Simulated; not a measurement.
## What DFT gives for TiCl2

```yaml
crystal:
  lattice:
    - [3.42650, 0.00000, 0.00000]
    - [-1.71325, 2.96744, 0.00000]
    - [0.00000, 0.00000, 6.12974]
  atoms:
    - { symbol: Cl, position: [0.33330, 0.66670, 0.25000] }
    - { symbol: Cl, position: [0.66670, 0.33330, 0.75000] }
    - { symbol: Ti, position: [0.00000, 0.00000, 0.00000] }
```

Method: r2SCAN, no spin polarisation; PAW, plane waves to 500 eV, 9×9×4 Γ-centred mesh, methfessel-paxton occupations (width 0.012 eV), atoms fixed.

(1) Which atom feels the largest force, and which way?

(2) What does the stress say?

(3) Is it stable against the elements?

(4) Which element gives electrons and which takes them?

(5) Metal or insulator?

(6) Describe some of the short contacts.

Origin: a known structure type with other elements, at an estimated volume, so it need not be a known compound. Caveats: many states at the Fermi level without spin polarisation, so a magnetic state may lie lower; correlation that this level lacks may open a gap in such a compound.

Answers

(1) The largest is on Cl1 (and as large on other atoms): 0.30 eV/Å, components (0.00, 0.00, -0.30). It makes 52° with the line to a nearest neighbour, Ti3 at 2.50 Å.

(2) The pressure is -2.9 GPa (compression positive), so with the atoms held at these fractions the cell would first shrink. The principal stresses -3.7, -3.7, -1.4 GPa differ, so its shape would change too.

(3) -1.64 eV an atom against the elements' usual phases (free molecules for gases, crystals otherwise, with no correction for O₂ or N₂), so it is bound against them; other compounds may still compete. Relaxing would lower it.

(4) Bader charges in e: Ti +1.56, Cl -0.78. In the mean Ti gives up most and Cl takes most.

(5) It is a metal, with about 2.6 states/eV a cell as the mean within 0.25 eV of the Fermi level, mostly Ti d (90 %).

(6) Cl–Ti at 2.50 Å: least valence density 0.30 e/Å³ and ELF 0.10 there. These are pseudo-fields; inside the PAW spheres they differ from the all-electron ones.

The run behind this (3 atoms in its input) took 17 s (wall time) on one thread (processor not recorded). The program was a development build.
